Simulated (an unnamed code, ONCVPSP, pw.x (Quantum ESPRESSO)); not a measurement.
# From atom to crystal: ONCV potential for ruthenium

ruthenium (Ru), optimised norm-conserving Vanderbilt (ONCV), made with ONCVPSP 4.0.1.1 (patched build) (PBE, scalar-relativistic). Core [Ar] 3d10, reference 4s2 4p6 4d7 5s1. Waves: 4s+5s: rc 1.90 bohr, ncon 4, nbas 9, qcut 7.1 1/bohr, 2 projectors; 4p: rc 1.60 bohr, ncon 5, nbas 9, qcut 9.6 1/bohr, 1 projector; 4d: rc 1.40 bohr, ncon 4, nbas 7, qcut 7.9 1/bohr, 2 projectors, debl 3.2 Ha. Local part: polynomial inside 1.30 bohr (lpopt 5, dvloc0 0 Ha). Core correction: Teter function, fcfact 2, rcfact 1.

Atomic tests: cutoffs needed: 31 Ha and 37 Ha (the cutoffs (Ha) at which the residual kinetic energy of the hardest occupied pseudo-wave falls to 1 and 0.1 mHa per electron); ghost test: no bound ghost flagged; GHOST(+) flagged for s at 171.8 eV; largest excitation error: -30 meV (all-electron minus pseudo) for 4s2 4p5 4d7 5s1, out of 4 test configurations.

Crystal test: bcc Ru in pw.x 7.5, no spin, 15³ k-points, Fermi–Dirac smearing 0.01 Ry, cutoffs 90/360 Ry. The reference is all-electron LAPW (unnamed code) with the same functional, mesh and smearing; V0 and B0 come from Birch–Murnaghan fits to the pressures at five volumes. Errors are pseudo minus all-electron; Δ is the rms difference of the E(V) curves that follow from these fits, minima aligned, over ±6 % about the mean V0. Mesh and smearing are coarse, so the numbers serve the comparison and aren't converged zero-temperature values; the lattice is a test structure that the element need not adopt.

All-electron: a0 = 3.056 Å (V0 = 14.28 Å³/atom), B0 = 274.2 GPa.

How far does the potential miss the all-electron equation of state?

mean pressure error (GPa): -0.93; a0 (Å): 3.053; a0 error (%): -0.11; B0 error (%): +1.5; Δ (meV/atom): 2.9.

| V (Å³/atom) | P all-electron (GPa) | P pseudo (GPa) |
| --- | --- | --- |
| 13.482 | 18.03 | 17.11 |
| 13.837 | 9.23 | 8.29 |
| 14.192 | 1.63 | 0.70 |
| 14.547 | -4.93 | -5.85 |
| 14.902 | -10.59 | -11.50 |

At the middle volume, how do free energy and pressure move when the wave cutoff is lowered (ecutrho kept at four times it)?

```tsv
cutoff (Ry)	shift of F (meV/atom)	shift of P (GPa)
40	+2572.1	-81.50
54	+491.7	-26.68
72	+27.2	-2.63
```

The run at the middle volume (120 k-points, 9 iterations) took about 16 s on one core of a shared host (AMD EPYC 9R45 96-Core Processor, 96 threads, 376 GiB, load 56).
